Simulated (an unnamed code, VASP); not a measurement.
## One calculation of Zr2S3, two programs

File INCAR:

```
PREC = Accurate ; ENCUT = 520
EDIFF = 1E-6 ; ISMEAR = 0
SIGMA = 0.1 ; LREAL = F
LASPH = T ; NELM = 100
ALGO = Fast ; ISIF = 2
LWAVE = F ; LCHARG = F
GGA = PE ; NBANDS = 53
```

KPOINTS

```
Automatic mesh
0
Gamma
  4 4 4
```

File POSCAR:

```
Zr2S3
1.0
    3.3094140911     -4.4889220549      0.0000000000
    3.3094140911      4.4889220549      0.0000000000
    0.0000000000      0.0000000000      6.7673420449
Zr S
4 6
Direct
    0.4268000000      0.5732000000      0.8371000000
    0.5732000000      0.4268000000      0.3371000000
    0.8943000000      0.1057000000      0.1145000000
    0.1057000000      0.8943000000      0.6145000000
    0.3873000000      0.0663000000      0.0000000000
    0.6127000000      0.9337000000      0.5000000000
    0.9337000000      0.6127000000      0.0000000000
    0.0663000000      0.3873000000      0.5000000000
    0.2059000000      0.7941000000      0.1577000000
    0.7941000000      0.2059000000      0.6577000000
```

Input for the unnamed code:

```yaml
crystal:
  lattice:
    - [3.3094140911, -4.4889220549, 0.0]
    - [3.3094140911, 4.4889220549, 0.0]
    - [0.0, 0.0, 6.7673420449]
  atoms:
    - { symbol: Zr, position: [0.4268, 0.5732, 0.8371] }
    - { symbol: Zr, position: [0.5732, 0.4268, 0.3371] }
    - { symbol: Zr, position: [0.8943, 0.1057, 0.1145] }
    - { symbol: Zr, position: [0.1057, 0.8943, 0.6145] }
    - { symbol: S, position: [0.3873, 0.0663, 0.0] }
    - { symbol: S, position: [0.6127, 0.9337, 0.5] }
    - { symbol: S, position: [0.9337, 0.6127, 0.0] }
    - { symbol: S, position: [0.0663, 0.3873, 0.5] }
    - { symbol: S, position: [0.2059, 0.7941, 0.1577] }
    - { symbol: S, position: [0.7941, 0.2059, 0.6577] }
basis:
  ecutwfc: 420
kpoints:
  mp_grid: { grid: [4, 4, 4] }
hamiltonian:
  xc: pbe
scf:
  occupations: { method: gaussian, width: 0.1 }
  lower_state_search: "off"
output:
  forces: true
  stress: true
  eigenvalues: true
```

Alike in both runs: task single point; functional PBE; k mesh 4 × 4 × 4; occupations gaussian, width 0.1 eV; no spin polarisation.

```csv
,VASP,unnamed code
version,VASP 6.6.1,unnamed code
potentials or method,"VASP PAW PBE potentials, release 64 (Zr_sv, S)","scalar-relativistic, plane waves, PAW"
plane-wave cutoff (eV),520,420
valence electrons in the cell,84,84
```

VASP gave:

```
gap on the k mesh at the Fermi level (eV)       : none
pressure (GPa)                                  : -0.4
largest component of the traceless stress (GPa) : 11.50
rms of the force components (eV/Å)              : 2.783
```

Which values does the unnamed code return?

gap on the k mesh at the Fermi level (eV): none; pressure (GPa): 0.0; largest component of the traceless stress (GPa): 12.07; rms of the force components (eV/Å): 2.909.

Atom by atom the forces differ by 0.126 eV/Å (rms over components). A gap of «none» marks a metal or a gap that the smearing closes.

Caveats: forces of over 1 eV/Å show positions far from the minimum, so gaps and moduli don't describe the material at rest.

Cost of the runs:

|  | unnamed code | VASP |
| --- | --- | --- |
| wall time | 34 s | not given |
| run on | 1 thread | 1 core |
| processor | not recorded | Intel Xeon Platinum 8488C (Sapphire Rapids) |
| launch command | `dft run input.yaml --threads 1 --pin off --max-ram 2560MiB --backend cpu --events-out ev --progress --plain --runs-dir out` | `mpirun -np 1 vasp_std > vasp.out` |

Each time is that of a single run on a host shared with other jobs, which can slow it. A run may also have computed things that aren't shown. The unnamed code was a development build. These times show the scale of the cost.
